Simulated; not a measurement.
Put ScGe4 in I4/mcm (No. 140): Sc on 4c; Ge on 16l. The cell of ScGe4 is invented: 4-connected net of one element, guests in its cages (guest Sc).

These are results of DFT PBE, scalar-relativistic, plane waves, PAW, not measurements. Cutoff 420 eV, Γ-centred mesh, Gaussian smearing, no spin polarisation.

Formation energies are uncorrected and refer to the elements' standard structures at the same level.

Q: Predict the relaxed structure.

A:

Space group I4/mcm (No. 140). a = 8.289 Å, b = 8.289 Å, c = 6.426 Å, α = 90.00°, β = 90.00°, γ = 90.00°
```
atom  site  symmetry       x       y       z
  Sc    4c     4/m..  0.0000  0.0000  0.5000
  Ge   16l       ..m  0.8493  0.3493  0.6939
```

Sc has 2 Sc at 3.21 Å, 8 Ge at 3.39 Å and 8 Ge at 3.72 Å; Ge has 4 Ge at 2.44–2.60 Å and 2 Sc at 3.39 Å. Another local minimum with the same sites may exist.

Q: And its energy and gap?

A: The formation energy is +0.16 eV/atom. The gap on the 8×8×8 mesh of the 10-atom cell is 0 eV (a metal). The separate elements lie lower, so it is unstable against them.

The last run used Gaussian smearing of 0.10 eV. Symmetry constrained the relaxation, so the result can be a saddle point. Another cell of ScGe4 relaxed alike, in P2, lies 233 meV/atom lower, so this cell isn't the stable form at this level.

Wall time of the runs, where recorded: PBE single point (2 runs, 10 atoms), 14 to 70 s each; PBE cell relaxation (3 runs, 5 to 10 atoms), 89 s to 17 min each. They ran on one thread of Arm Neoverse V1. Each time covers all that its run computed. The hosts were shared with other jobs. The program was a development build.
